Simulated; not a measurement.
**WSe2: the cell at several levels of theory**

The task here is to estimate one member of a computed series from the others.

The runs shown are made with an electronic-structure code. PAW datasets, plane waves, zero pressure. The values are computed, spin-unpolarised, and not measurements.

## The structure to begin with

The sheet's in-plane cell has a = 3.809 Å, b = 3.809 Å (γ = 120.0°), and its outermost atoms lie 3.72 Å apart along the normal. W has 6 Se at 2.88 Å; Se has 3 W at 2.88 Å.

Structure file:

```
CELL_PARAMETERS angstrom
3.80886 0.00000 0.00000
-1.90443 3.29857 0.00000
0.00000 0.00000 18.00000
ATOMIC_POSITIONS crystal
W 0.33333 0.66667 0.50000
Se 0.66667 0.33333 0.60330
Se 0.66667 0.33333 0.39670
```
The sheet repeats along a and b alone.

The first run:

File input.yaml:

```yaml
crystal:
  lattice:
    - [3.80886081, 0.0, 0.0]
    - [-1.904430405, 3.2985702209, 0.0]
    - [0.0, 0.0, 18.0]
  atoms:
    - { symbol: W, position: [0.3333333333, 0.6666666667, 0.5] }
    - { symbol: Se, position: [0.6666666667, 0.3333333333, 0.6033024367] }
    - { symbol: Se, position: [0.6666666667, 0.3333333333, 0.3966975633] }
  periodic: [true, true, false]
kpoints:
  mp_grid: { grid: [12, 12, 1] }
hamiltonian:
  xc: pbe
scf:
  occupations: { method: fermi_dirac, width: 0.02 }
relax:
  f_tol: 0.005
  cell: {}
output:
  write_density: true
  write_potential: true
  elf: true
  volumetric_format: npy
```

Command:

```
dft run input.yaml --threads 4 --pin off --max-ram 7372MiB --backend cpu --events-out ev --progress --plain --runs-dir out
```

Steps of the session up to this table: PBE: cell and atoms; Relaxation with r2SCAN; PBEsol: cell and atoms; Relaxing with LDA.

One of the session's tables, all rows but one given; the rest of the session is left out.

| level | a (Å) | area (Å²/atom) |
| --- | --- | --- |
| PBE | 3.320 | 3.182 |
| r2SCAN | 3.314 | 3.171 |
| PBEsol | ? | ? |
| LDA | 3.247 | 3.044 |

Q: Estimate the row for PBEsol from the others.

The run gave: a (Å): 3.270; area (Å²/atom): 3.087. In the column «a (Å)» it lies between LDA (3.247) and r2SCAN (3.314).

**Reading.** From the start to the first minimum the area moved by -24.0 %. LDA gives the smallest cell and PBE the largest; they differ by 4.5 % in area, a mean of 2.2 % in length.

Caveats from the session: Warnings in the runs' records: slab cell height set.

Wall time of the runs with 3 atoms in the input: LDA relaxation, 12 s; PBEsol relaxation, 13 s; PBE relaxation, 26 s; r2SCAN relaxation, 28 s. They ran on 4 threads of Intel Xeon Platinum 8488C (Sapphire Rapids). This isn't a like-for-like benchmark. The hosts were shared with other jobs. The program was a development build.
